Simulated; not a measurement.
Geometry optimisation: input, command and trajectory.

```yaml
crystal:
  lattice:
    - [4.4535331704, 0.0, 0.0]
    - [0.0, 4.5655161332, 0.0]
    - [0.0, 0.0, 2.8262998989]
  atoms:
    - { symbol: H, position: [0.25, 0.6666666667, 0.0555831551] }
    - { symbol: H, position: [0.75, 0.6666666667, 0.0555831551] }
    - { symbol: H, position: [0.25, 0.3333333333, 0.5555831551] }
    - { symbol: H, position: [0.75, 0.3333333333, 0.5555831551] }
    - { symbol: Rh, position: [0.0, 0.9294013542, 0.25] }
    - { symbol: Rh, position: [0.5, 0.0705986458, 0.75] }
basis:
  ecutwfc: 420
kpoints:
  mp_grid: { grid: [4, 4, 6] }
hamiltonian:
  xc: pbe
scf:
  occupations: { method: gaussian, width: 0.1 }
  lower_state_search: "off"
output:
  forces: true
  stress: true
  eigenvalues: true
relax:
  adjacent_minimum: "off"
  f_tol: 0.04
  max_steps: 70
  cell: { stress_tol: 0.4 }
```

```bash
dft run input.yaml --threads 1 --pin off --max-ram 2560MiB --backend cpu --events-out ev --progress --plain --runs-dir out
```

Level of theory: DFT PBE, scalar-relativistic, plane waves, PAW.

Of 11 frames 10 are shown, positions in Å and forces in eV/Å; the SCF threshold varies from step to step. Steps run on the plane waves of an earlier cell, with a Pulay correction in the pressure. The basis is chosen afresh for the last frame, the zero of the energies, and at times for earlier ones too; energy and pressure step there, also at an unchanged geometry. The mark taken_back stands on steps that the optimiser undid. The end is built of layers, and without a dispersion correction their distances are poorly fixed.

```xyz
6
Lattice="4.4535 0.0000 0.0000 0.0000 4.5655 0.0000 0.0000 0.0000 2.8263" Properties=species:S:1:pos:R:3:forces:R:3 pbc="T T T" step=1 free_energy_over_end_meV_per_atom=295.12 pressure_GPa=-15.17
H     1.1134    3.0437    0.1571   -0.8169    1.1045    0.1685
H     3.3401    3.0437    0.1571    0.8169    1.1045    0.1685
H     1.1134    1.5218    1.5702    0.8169   -1.1045    0.1685
H     3.3401    1.5218    1.5702   -0.8169   -1.1045    0.1685
Rh    0.0000    4.2432    0.7066    0.0000   -0.5862   -0.3369
Rh    2.2268    0.3223    2.1197    0.0000    0.5862   -0.3369
6
Lattice="4.3818 0.0000 0.0000 0.0000 4.3809 0.0000 0.0000 0.0000 2.6886" Properties=species:S:1:pos:R:3:forces:R:3 pbc="T T T" step=2 free_energy_over_end_meV_per_atom=171.54 pressure_GPa=5.22
H     1.0186    3.0526    0.1297   -0.0824    0.1838   -0.1073
H     3.3633    3.0526    0.1297    0.0824    0.1838   -0.1073
H     1.1724    1.3283    1.4740    0.0824   -0.1838   -0.1073
H     3.2095    1.3283    1.4740   -0.0824   -0.1838   -0.1073
Rh    0.0000    4.1606    0.7116    0.0000    0.3301    0.2145
Rh    2.1909    0.2203    2.0559    0.0000   -0.3301    0.2145
6
Lattice="4.5988 0.0000 0.0000 0.0000 4.4155 0.0000 0.0000 0.0000 2.7061" Properties=species:S:1:pos:R:3:forces:R:3 pbc="T T T" step=3 free_energy_over_end_meV_per_atom=119.32 pressure_GPa=2.74
H     0.9716    3.2194    0.1136    0.1809   -0.0085   -0.1562
H     3.6272    3.2194    0.1136   -0.1809   -0.0085   -0.1562
H     1.3278    1.1960    1.4667   -0.1809    0.0085   -0.1562
H     3.2710    1.1960    1.4667    0.1809    0.0085   -0.1562
Rh    0.0000    4.3259    0.7501    0.0000    0.4515    0.3123
Rh    2.2994    0.0896    2.1032    0.0000   -0.4515    0.3123
6
Lattice="4.7608 0.0000 0.0000 0.0000 4.4149 0.0000 0.0000 0.0000 2.7282" Properties=species:S:1:pos:R:3:forces:R:3 pbc="T T T" step=4 free_energy_over_end_meV_per_atom=107.62 pressure_GPa=0.51
H     0.9802    3.3520    0.0902    0.2081   -0.1833   -0.1662
H     3.7806    3.3520    0.0902   -0.2081   -0.1833   -0.1662
H     1.4002    1.0629    1.4543   -0.2081    0.1833   -0.1662
H     3.3606    1.0629    1.4543    0.2081    0.1833   -0.1662
Rh    0.0000    4.4374    0.8049    0.0000    0.0736    0.3324
Rh    2.3804   -0.0225    2.1690    0.0000   -0.0736    0.3324
6
Lattice="4.7532 0.0000 0.0000 0.0000 4.4267 0.0000 0.0000 0.0000 2.7314" Properties=species:S:1:pos:R:3:forces:R:3 pbc="T T T" step=5 free_energy_over_end_meV_per_atom=92.02 pressure_GPa=-1.02
H     1.0019    3.3531    0.0563    0.1072   -0.0017   -0.2084
H     3.7513    3.3531    0.0563   -0.1072   -0.0017   -0.2084
H     1.3747    1.0735    1.4220   -0.1072    0.0017   -0.2084
H     3.3785    1.0735    1.4220    0.1072    0.0017   -0.2084
Rh    0.0000    4.3896    0.8740    0.0000   -0.0120    0.4167
Rh    2.3766    0.0371    2.2397    0.0000    0.0120    0.4167
6
Lattice="4.7550 0.0000 0.0000 0.0000 4.4529 0.0000 0.0000 0.0000 2.7288" Properties=species:S:1:pos:R:3:forces:R:3 pbc="T T T" step=7 free_energy_over_end_meV_per_atom=12.81 pressure_GPa=-1.57
H     1.0159    3.4777   -0.0844   -0.0571    0.1838   -0.1486
H     3.7391    3.4777   -0.0844    0.0571    0.1838   -0.1486
H     1.3616    0.9752    1.2800    0.0571   -0.1838   -0.1486
H     3.3934    0.9752    1.2800   -0.0571   -0.1838   -0.1486
Rh    0.0000    4.3035    1.1544    0.0000   -0.1445    0.2971
Rh    2.3775    0.1494    2.5188    0.0000    0.1445    0.2971
6
Lattice="4.7334 0.0000 0.0000 0.0000 4.4375 0.0000 0.0000 0.0000 2.7529" Properties=species:S:1:pos:R:3:forces:R:3 pbc="T T T" step=8 free_energy_over_end_meV_per_atom=22.73 pressure_GPa=3.57 taken_back
H     1.0037    3.5608   -0.1757    0.0566   -0.3687    0.3620
H     3.7297    3.5608   -0.1757   -0.0566   -0.3687    0.3620
H     1.3630    0.8767    1.2007   -0.0566    0.3687    0.3620
H     3.3704    0.8767    1.2007    0.0566    0.3687    0.3620
Rh    0.0000    4.2329    1.3457    0.0000    0.3183   -0.7241
Rh    2.3667    0.2046    2.7221    0.0000   -0.3183   -0.7241
6
Lattice="4.7132 0.0000 0.0000 0.0000 4.4353 0.0000 0.0000 0.0000 2.7632" Properties=species:S:1:pos:R:3:forces:R:3 pbc="T T T" step=9 free_energy_over_end_meV_per_atom=0.56 pressure_GPa=-0.03
H     0.9859    3.5093   -0.1272   -0.0161    0.0047   -0.0037
H     3.7273    3.5093   -0.1272    0.0161    0.0047   -0.0037
H     1.3707    0.9260    1.2544    0.0161   -0.0047   -0.0037
H     3.3425    0.9260    1.2544   -0.0161   -0.0047   -0.0037
Rh    0.0000    4.2602    1.2523    0.0000    0.0151    0.0074
Rh    2.3566    0.1751    2.6339    0.0000   -0.0151    0.0074
6
Lattice="4.7291 0.0000 0.0000 0.0000 4.4520 0.0000 0.0000 0.0000 2.7530" Properties=species:S:1:pos:R:3:forces:R:3 pbc="T T T" step=10 free_energy_over_end_meV_per_atom=0.36 pressure_GPa=0.19
H     0.9823    3.5290   -0.1284   -0.0090   -0.0095    0.0052
H     3.7468    3.5290   -0.1284    0.0090   -0.0095    0.0052
H     1.3823    0.9230    1.2481    0.0090    0.0095    0.0052
H     3.3469    0.9230    1.2481   -0.0090    0.0095    0.0052
Rh    0.0000    4.2841    1.2510    0.0000   -0.0123   -0.0103
Rh    2.3646    0.1678    2.6275    0.0000    0.0123   -0.0103
6
Lattice="4.7291 0.0000 0.0000 0.0000 4.4520 0.0000 0.0000 0.0000 2.7530" Properties=species:S:1:pos:R:3:forces:R:3 pbc="T T T" step=11 free_energy_over_end_meV_per_atom=0.00 pressure_GPa=0.26
H     0.9823    3.5290   -0.1284   -0.0087   -0.0096    0.0052
H     3.7468    3.5290   -0.1284    0.0087   -0.0096    0.0052
H     1.3823    0.9230    1.2481    0.0087    0.0096    0.0052
H     3.3469    0.9230    1.2481   -0.0087    0.0096    0.0052
Rh    0.0000    4.2841    1.2510    0.0000   -0.0126   -0.0103
Rh    2.3646    0.1678    2.6275    0.0000    0.0126   -0.0103
```

The start is a random arrangement. At the end the space group is Pmmn (tolerance 0.05 Å).

Time: 65 s on 1 thread of Arm Neoverse V1 (shared host), peak memory 0.33 GiB.

The k mesh is coarse.